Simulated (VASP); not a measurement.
Runs of VASP 6.6.1 on CeO. Symmetry: Fm-3m, No. 225, cubic system. Conventional cell: a = 4.852 Å, b = 4.852 Å, c = 4.852 Å, α = 90.00°, β = 90.00°, γ = 90.00°. Ce (site symmetry m-3m) has 6 O at 2.43 Å as nearest neighbours. O (site symmetry m-3m) is surrounded by 6 Ce at 2.43 Å. The cell comes from a database or a generator and needn't be the stable form of this composition.

| level | spin | U | fixed moment (μB) | gap on the mesh (eV) | pressure (GPa) | moment (μB) |
| --- | --- | --- | --- | --- | --- | --- |
| r2SCAN+U | collinear, ferromagnetic start | Ce f U = 8 eV | - | 0.15 | 21.1 | 0.00 |
| PBE | collinear, ferromagnetic start | - | 1 | - | 17.3 | 1.00 |
| PBE+U | collinear, ferromagnetic start | Ce f U = 6 eV | - | 0.20 | 20.1 | 0.00 |
| PBE+U | collinear, ferromagnetic start | Ce f U = 6 eV | 3 | - | 35.6 | 3.00 |
| PBE+U | collinear, random start | Ce f U = 6 eV | - | 0.20 | 20.1 | 0.00 |
| PBE+U | collinear, zero start | Ce f U = 6 eV | - | 0.20 | (a) | 0.00 |
| PBE | collinear, ferromagnetic start | - | - | none | 14.2 | 0.00 |
| PBE | collinear, random start | - | - | none | 14.2 | 0.00 |

Alike in all rows: task single point; potentials or basis VASP PAW PBE potentials, release 64 (Ce, O); cell as given; k mesh 7 × 7 × 7; cutoff (eV) 520; smearing gaussian 0.05 eV.

Estimate the missing entries.

(a) 20.2.

Caveats: the magnetic or orbital state may not be the lowest; spin-orbit coupling is left out, which moves the levels of the heavy elements; an odd mesh through Γ misses points on the zone boundary, where band edges often lie (some runs); without U or exact exchange the f levels are misplaced, which can close gaps and shift moments and volumes (some runs); the total moment is fixed, so each spin has its own Fermi level (some runs); the PAW data sets were made with another functional, which shifts forces and pressure a little (some runs); the moment is held away from its start (some runs).

A k mesh can miss the band edges, and the runs leave out spin-orbit coupling on Ce.

A gap of «none» marks a metal or a gap under the smearing width.

Wall times with 2 atoms in the input: PBE single point (3 runs), 18 to 55 s each; PBE+U single point (4 runs), 19 to 74 s each; r2SCAN+U single point, 3 min. They ran on one MPI rank of Intel Xeon 6975P-C (Granite Rapids). Launch command: `mpirun -np 1 vasp_std > vasp.out`. This isn't a like-for-like benchmark. The hosts were shared with other jobs.
